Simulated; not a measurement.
Method: DFT PBE, scalar-relativistic, plane waves, PAW. All cells share a 420 eV cutoff and Γ-centred k meshes spaced at most about 0.3 Å⁻¹ (about 0.25 or finer for metals, 2π included). No spin polarisation.

Each guess is relaxed in cell and atoms at zero pressure, on a coarse mesh first where it starts far from rest and then on a converged one. The steps can't lower the symmetry of the start, but it can rise. Energies are static (0 K, no zero-point motion).

Two unrelaxed guesses for Ga2SnTe2:

A.

Space group P4/mmm (No. 123). a = 4.770 Å, b = 4.770 Å, c = 6.470 Å, α = 90.00°, β = 90.00°, γ = 90.00°
```
atom  site  symmetry       x       y       z
  Ga    2e      mmm. 0.0000  0.5000  0.5000
  Sn    1a     4/mmm  0.0000  0.0000  0.0000
  Te    2h       4mm  0.5000  0.5000  0.2400
```

B.

Space group P6/mmm (No. 191). a = 4.613 Å, b = 4.613 Å, c = 7.691 Å, α = 90.00°, β = 90.00°, γ = 120.00°
```csv
atom,site,symmetry,x,y,z
Ga,2e,6mm,0.0000,0.0000,0.7038
Sn,1a,6/mmm,0.0000,0.0000,0.0000
Te,2c,-6m2,0.3333,0.6667,0.0000
```

Task: Which guess leads to the lower structure, and by how much?

Result: A ends lower, by 0.54 eV/atom. A: P4/mmm at 29.4 Å³/atom → P4/mmm at 27.5 Å³/atom; B: P6/mmm at 28.3 Å³/atom → P6/mmm at 46.7 Å³/atom. Counting Te atoms around Ga and Sn (those within 1.25 times the shortest such distance or 1.15 times the sum of covalent radii; the shortest distance is added where it is long for a bond), the end of A has Ga 4 from 3.1 Å, Sn 8 from 3.4 Å and the end of B has Ga 6 from 4.3 Å, Sn 6. End of A. Conventional cell: a = 4.102 Å, c = 8.176 Å. Around Ga lie 4 Ga at 2.90 Å and 4 Te at 3.13 Å; Sn is surrounded by 8 Te at 3.38 Å; around Te lie 4 Ga at 3.13 Å, 4 Sn at 3.38 Å and 1 Te at 3.46 Å. End of B. Conventional cell: a = 5.638 Å, c = 8.484 Å. Ga has 1 Sn at 2.75 Å, 1 Ga at 2.98 Å and 6 Te at 4.26 Å; around Sn lie 2 Ga at 2.75 Å and 6 Te at 3.26 Å; Te is surrounded by 3 Sn at 3.26 Å, 3 Te at 3.26 Å and 6 Ga at 4.26 Å.

Ends held by symmetry can be saddle points. Neither end is the lowest form computed: that has space group P-3m1 (No. 164) and lies 38 meV/atom below the better end. These runs have no spin–orbit coupling, which can matter for Te. Some types were kept out of the candidates beforehand, so the set may lack a known form.
